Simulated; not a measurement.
Below is a relaxed structure of GeW. The cell was found from a proposed guess, not taken from experiment.

All numbers below come from DFT PBE, scalar-relativistic, plane waves, PAW. Cutoff 420 eV, Γ-centred mesh, Gaussian smearing, no spin polarisation.

```yaml
crystal:
  lattice:
    - [5.00525, 0.00000, 0.00000]
    - [0.00000, 5.00525, 0.00000]
    - [0.00000, 0.00000, 5.00525]
  atoms:
    - { symbol: Ge, position: [0.84695, 0.84695, 0.84695] }
    - { symbol: Ge, position: [0.34695, 0.65305, 0.15305] }
    - { symbol: Ge, position: [0.15305, 0.34695, 0.65305] }
    - { symbol: Ge, position: [0.65305, 0.15305, 0.34695] }
    - { symbol: W, position: [0.13638, 0.13638, 0.13638] }
    - { symbol: W, position: [0.63638, 0.36362, 0.86362] }
    - { symbol: W, position: [0.86362, 0.63638, 0.36362] }
    - { symbol: W, position: [0.36362, 0.86362, 0.63638] }
```

The zero of energy is the elements' standard structures at the same level; no fitted shifts are applied.

Task: Find its symmetry and describe it.

Result: P2_13 (No. 198), the FeSi (B20) type. Conventional cell: a = 5.005 Å. Around Ge lie 4 W at 2.51–2.64 Å, 3 W at 2.79 Å and 6 Ge at 3.09 Å; W has 4 Ge at 2.51–2.64 Å, 3 Ge at 2.79 Å and 6 W at 3.07 Å.

Task: What is its formation energy per atom?

Result: +0.13 eV/atom. The separate elements lie lower, so it is unstable against them.

Task: Is it a metal?

Result: Yes, bands cross the Fermi level on the 6×6×6 mesh.

The last run used a 6×6×6 mesh for its 8-atom cell and Gaussian smearing of 0.10 eV. These runs have no spin–orbit coupling, which can matter for W. A later test with randomly moved atoms came back to the same energy, though modes that don't fit the test's cell weren't probed. Another cell of the same search, in P4/nmm, lies 60 meV/atom lower, so this cell isn't the stable form at this level.

Timing: 3 of the runs behind this (PBE cell relaxation; inputs of 4 to 8 atoms) needed 14 to 44 s of wall time each, on one thread of Intel Xeon Gold 6455B (Sapphire Rapids). Launch command: `dft run input.yaml --threads 1 --pin off --max-ram 2560MiB --backend cpu --events-out ev --progress --plain --runs-dir out`. The hosts were shared, so the times are rough. The program was a development build.
